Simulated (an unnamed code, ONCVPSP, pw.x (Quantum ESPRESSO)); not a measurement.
**boron: does the ONCV potential hold in the solid?**

```json
{
 "Element": "B",
 "Generator": "ONCVPSP 4.0.1.1 (patched build)",
 "Type": "optimised norm-conserving Vanderbilt (ONCV)",
 "Functional": "PBE",
 "Relativity": "scalar-relativistic",
 "Frozen core": "[He]",
 "Valence charge": "3",
 "Reference configuration": "2s1.75 2p1.25",
 "Partial waves": "2s: rc 1.50 bohr, ncon 4, nbas 7, qcut 5.6 1/bohr, 1 projector; 2p: rc 3.85 bohr, ncon 4, nbas 7, qcut 4 1/bohr, 1 projector; d scattering state at 0.24 Ha: rc 3.35 bohr, ncon 4, nbas 8, qcut 3.3 1/bohr, 1 projector",
 "Local potential": "polynomial inside 1.15 bohr (lpopt 5, dvloc0 4 Ha)",
 "Core correction": "Teter function, fcfact 5.25, rcfact 1.65"
}
```

Atomic tests: cutoffs needed: 11 Ha and 15 Ha (the cutoffs (Ha) at which the residual kinetic energy of the hardest occupied pseudo-wave falls to 1 and 0.1 mHa per electron); ghost test: no bound ghost flagged; no localised positive-energy state flagged; largest excitation error: +729 meV (all-electron minus pseudo) for 2s1 2p0, out of 4 test configurations.

Crystal test: fcc B in pw.x 7.5, no spin, 18³ k-points, Fermi–Dirac smearing 0.01 Ry, cutoffs 50/200 Ry. The reference is all-electron LAPW (unnamed code) with the same functional, mesh and smearing; V0 and B0 come from Birch–Murnaghan fits to the pressures at five volumes. Errors are pseudo minus all-electron; Δ is the rms difference of the E(V) curves that follow from these fits, minima aligned, over ±6 % about the mean V0. Mesh and smearing are coarse, so the numbers serve the comparison and aren't converged zero-temperature values; the lattice is a test structure that the element need not adopt.

All-electron: a0 = 2.867 Å (V0 = 5.89 Å³/atom), B0 = 270.8 GPa.

Problem. How far does the potential miss the all-electron equation of state?

Solution. converged, but broken (pressure over 100 GPa off). The pressure does not cross zero within the volumes sampled, so no fit is given. The largest radius (3.85 bohr) exceeds half the bond length (1.92 bohr), so the spheres overlap, which is one possible source of error among others. The pseudo pressure rises with volume over the whole range, a mechanical instability. A pressure error of this size marks a broken potential; the numbers have no physical meaning.

| V (Å³/atom) | P all-electron (GPa) | P pseudo (GPa) |
| --- | --- | --- |
| 5.603 | 14.83 | -133.38 |
| 5.751 | 6.76 | -127.98 |
| 5.898 | -0.40 | -122.82 |
| 6.045 | -6.74 | -117.90 |
| 6.193 | -12.37 | -113.23 |

Problem. At the middle volume, how do free energy and pressure move when the wave cutoff is lowered (ecutrho kept at four times it)?

Solution.

| cutoff (Ry) | shift of F (meV/atom) | shift of P (GPa) |
| --- | --- | --- |
| 22 | +34.1 | -3.97 |
| 30 | +2.5 | -0.33 |
| 40 | +0.7 | +0.07 |

Input at the middle volume:

```
&control
  calculation='scf', prefix='x', pseudo_dir='./', outdir='./tmp', tstress=.true., disk_io='none'
/
&system
  ibrav=0, nat=1, ntyp=1, ecutwfc=50, ecutrho=200, nbnd=8,
  occupations='smearing', smearing='fd', degauss=0.01
/
&electrons
  conv_thr=1e-09, mixing_beta=0.4, electron_maxstep=70
/
ATOMIC_SPECIES
B 1.0 B.UPF
CELL_PARAMETERS angstrom
  0.00000000 1.43403007 1.43403007
  1.43403007 0.00000000 1.43403007
  1.43403007 1.43403007 0.00000000
ATOMIC_POSITIONS crystal
B 0.0000 0.0000 0.0000
K_POINTS automatic
18 18 18 0 0 0
```

```bash
pw.x < B.scf.in > B.scf.out
```

Lines of the output:

```
Message from routine setup:
     using ibrav=0 with symmetry is DISCOURAGED, use correct ibrav instead
     lattice parameter (alat)  =       3.8324  a.u.
     unit-cell volume          =      39.8017 (a.u.)^3
     number of electrons       =         3.00
     number of Kohn-Sham states=            8
     kinetic-energy cutoff     =      50.0000  Ry
     charge density cutoff     =     200.0000  Ry
     scf convergence threshold =      1.0E-09
     Exchange-correlation= PBE
     number of k points=   195  Fermi-Dirac smearing, width (Ry)=  0.0100
     iteration #  1     ecut=    50.00 Ry     beta= 0.40
     total energy              =      -6.06880723 Ry
     estimated scf accuracy    <       0.00722041 Ry
     iteration #  2     ecut=    50.00 Ry     beta= 0.40
     total energy              =      -6.06812951 Ry
     estimated scf accuracy    <       0.00249343 Ry
     iteration #  3     ecut=    50.00 Ry     beta= 0.40
     total energy              =      -6.06816892 Ry
     estimated scf accuracy    <       0.00000267 Ry
     iteration #  4     ecut=    50.00 Ry     beta= 0.40
     total energy              =      -6.06816918 Ry
     estimated scf accuracy    <       0.00000010 Ry
     iteration #  5     ecut=    50.00 Ry     beta= 0.40
     total energy              =      -6.06816918 Ry
     estimated scf accuracy    <          3.3E-09 Ry
     iteration #  6     ecut=    50.00 Ry     beta= 0.40
     total energy              =      -6.06816918 Ry
     estimated scf accuracy    <          3.6E-09 Ry
     iteration #  7     ecut=    50.00 Ry     beta= 0.40
     the Fermi energy is    14.2225 ev
!    total energy              =      -6.06816918 Ry
     estimated scf accuracy    <          3.9E-13 Ry
     smearing contrib. (-TS)   =      -0.00078291 Ry
     The total energy is F=E-TS. E is the sum of the following terms:
     one-electron contribution =       4.32427640 Ry
     hartree contribution      =       0.01172561 Ry
     xc contribution           =      -2.78993536 Ry
     ewald contribution        =      -7.61345291 Ry
     convergence has been achieved in   7 iterations
          total   stress  (Ry/bohr**3)                   (kbar)     P=    -1228.21
     Message from routine punch:
     Nothing written, as per user request (disk_io='none')
```

The run at the middle volume (195 k-points, 7 iterations) took about 2.7 s on one core of a shared host (AMD EPYC 9R45 96-Core Processor, 96 threads, 376 GiB, load 28).
